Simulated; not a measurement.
Level of theory: DFT PBE, scalar-relativistic, plane waves, PAW. All cells share a 420 eV cutoff and Γ-centred k meshes spaced at most about 0.3 Å⁻¹ (about 0.25 or finer for metals, 2π included). No spin polarisation.

Each guess is relaxed in cell and atoms at zero pressure, on a coarse mesh first where it starts far from rest and then on a converged one. The steps can't lower the symmetry of the start, but it can rise. Energies are static (0 K, no zero-point motion).

Two unrelaxed guesses for TaTi₄:

A.

```cif
data_structure
_symmetry_space_group_name_H-M 'Pm-3m'
_symmetry_Int_Tables_number 221
_cell_length_a 5.1464
_cell_length_b 5.1464
_cell_length_c 5.1464
_cell_angle_alpha 90.000
_cell_angle_beta 90.000
_cell_angle_gamma 90.000
_cell_volume 136.31
loop_
_atom_site_label
_atom_site_type_symbol
_atom_site_symmetry_multiplicity
_atom_site_Wyckoff_symbol
_atom_site_fract_x
_atom_site_fract_y
_atom_site_fract_z
_atom_site_occupancy
Ti1 Ti 3 d 0.50000 0.00000 0.00000 1
Ti2 Ti 1 a 0.00000 0.00000 0.00000 1
Ta1 Ta 1 b 0.50000 0.50000 0.50000 1
```

B.

```cif
data_structure
_symmetry_space_group_name_H-M 'Im-3m'
_symmetry_Int_Tables_number 229
_cell_length_a 5.6672
_cell_length_b 5.6672
_cell_length_c 5.6672
_cell_angle_alpha 90.000
_cell_angle_beta 90.000
_cell_angle_gamma 90.000
_cell_volume 182.01
loop_
_atom_site_label
_atom_site_type_symbol
_atom_site_symmetry_multiplicity
_atom_site_Wyckoff_symbol
_atom_site_fract_x
_atom_site_fract_y
_atom_site_fract_z
_atom_site_occupancy
Ti1 Ti 8 c 0.25000 0.25000 0.25000 1
Ta1 Ta 2 a 0.00000 0.00000 0.00000 1
```

Question: Where do they end, and which end is lower?

Answer: A ends lower, by 81 meV/atom. A: Pm-3m at 27.3 Å³/atom → Pm-3m at 18.6 Å³/atom; B: Im-3m at 18.2 Å³/atom → Im-3m at 21.6 Å³/atom. Counting all near atoms (those within 1.25 times the shortest distance at each site; a plus sign parts nearer from farther groups; a slash parts the counts of unlike sites), the end of A has Ta 12+8, Ti 2/6 and the end of B has Ta 8, Ti 2+6. End of A. Conventional cell: a = 4.530 Å. Ti on a site of symmetry 4/mmm is surrounded by 2 Ti at 2.26 Å, 4 Ta at 3.20 Å and 8 Ti at 3.20 Å; Ti on a site of symmetry m-3m has 6 Ti at 2.26 Å; Ta is surrounded by 12 Ti at 3.20 Å. End of B. Conventional cell: a = 6.000 Å. Ti is surrounded by 2 Ta at 2.60 Å and 6 Ti at 3.00 Å; around Ta lie 8 Ti at 2.60 Å.

Ends held by symmetry can be saddle points. Neither end is the lowest form computed: that has Ti and Ta ordered on hcp sites, space group P6_3/mmc (No. 194) and lies 0.87 eV/atom below the better end. Even the lowest of the cells shown lies +0.93 eV/atom against the elements. These runs have no spin–orbit coupling, which can matter for Ta. Some candidate types were left out of the draw beforehand, so a known form may be missing.
